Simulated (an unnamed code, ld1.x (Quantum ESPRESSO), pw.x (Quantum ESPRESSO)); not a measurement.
**From atom to crystal: ultrasoft potential for oxygen (O)**

ld1.x (Quantum ESPRESSO) 7.5 input, shortened:

```
&input
   title='O', zed=8., rel=1, dft='PBE', iswitch=3,
   config='[He] 2s2 2p4'
 /
 &inputp
   pseudotype=3, tm=.true., lloc=-1, rcloc=0.50,
   nlcc=.true., rcore=0.30
 /
4
2S  1  0   2.00   0.00  0.50  0.65  0.0
2S  1  0   0.00   0.50  0.50  0.65  0.0
2P  2  1   4.00   0.00  1.05  1.40  0.0
2P  2  1   0.00   1.70  1.05  1.40  0.0
 &test
   configts(1)='2s2 2p4'
 /
```

Crystal test: bcc O in pw.x 7.5, no spin, 18³ k-points, Fermi–Dirac smearing 0.01 Ry, cutoffs 135/900 Ry. The lattice is a test structure that the element need not adopt, and mesh and smearing are coarse. Spin polarisation is left out.

pw.x input:

```
&control
  calculation='scf', prefix='x', pseudo_dir='./', outdir='./tmp', tstress=.true., disk_io='none'
/
&system
  ibrav=0, nat=1, ntyp=1, ecutwfc=135, ecutrho=900, nbnd=10,
  occupations='smearing', smearing='fd', degauss=0.01
/
&electrons
  conv_thr=1e-09, mixing_beta=0.4, electron_maxstep=70
/
ATOMIC_SPECIES
O 1.0 O.UPF
CELL_PARAMETERS angstrom
  -1.24697937 1.24697937 1.24697937
  1.24697937 -1.24697937 1.24697937
  1.24697937 1.24697937 -1.24697937
ATOMIC_POSITIONS crystal
O 0.0000 0.0000 0.0000
K_POINTS automatic
18 18 18 0 0 0
```

```bash
pw.x < O.scf.in > O.scf.out
```

Problem. How does the run end?

Solution. Failed: no self-consistency to 1e-9 Ry within 70 iterations.  The log shows:

```
     unit-cell volume          =      52.3401 (a.u.)^3
     number of electrons       =         6.00
     number of Kohn-Sham states=           10
     kinetic-energy cutoff     =     135.0000  Ry
     charge density cutoff     =     900.0000  Ry
     scf convergence threshold =      1.0E-09
     Exchange-correlation= PBE
     number of k points=   195  Fermi-Dirac smearing, width (Ry)=  0.0100
     iteration #  1     ecut=   135.00 Ry     beta= 0.40
     total energy              =     -33.87761933 Ry
     estimated scf accuracy    <       3.20488355 Ry
     iteration #  2     ecut=   135.00 Ry     beta= 0.40
     total energy              =     -34.73981189 Ry
     estimated scf accuracy    <       0.76497591 Ry
     iteration #  3     ecut=   135.00 Ry     beta= 0.40
     total energy              =     -34.67371219 Ry
     estimated scf accuracy    <       0.29968584 Ry
     iteration #  4     ecut=   135.00 Ry     beta= 0.40
     total energy              =     -34.64759609 Ry
     estimated scf accuracy    <       0.13594437 Ry
     [... 62 iterations left out ...]
     iteration # 67     ecut=   135.00 Ry     beta= 0.40
     negative rho (up, down):  6.198E-04 0.000E+00
     total energy              =     -34.60099761 Ry
     estimated scf accuracy    <       0.10905751 Ry
     iteration # 68     ecut=   135.00 Ry     beta= 0.40
     negative rho (up, down):  5.710E-04 0.000E+00
     total energy              =     -34.60262489 Ry
     estimated scf accuracy    <       0.17489370 Ry
     iteration # 69     ecut=   135.00 Ry     beta= 0.40
     negative rho (up, down):  1.994E-04 0.000E+00
     total energy              =     -34.60023577 Ry
     estimated scf accuracy    <       0.18084848 Ry
     iteration # 70     ecut=   135.00 Ry     beta= 0.40
     total energy              =     -34.63566882 Ry
     estimated scf accuracy    <       0.04484338 Ry
     convergence NOT achieved after  70 iterations: stopping
     Message from routine punch:
     Nothing written, as per user request (disk_io='none')
```
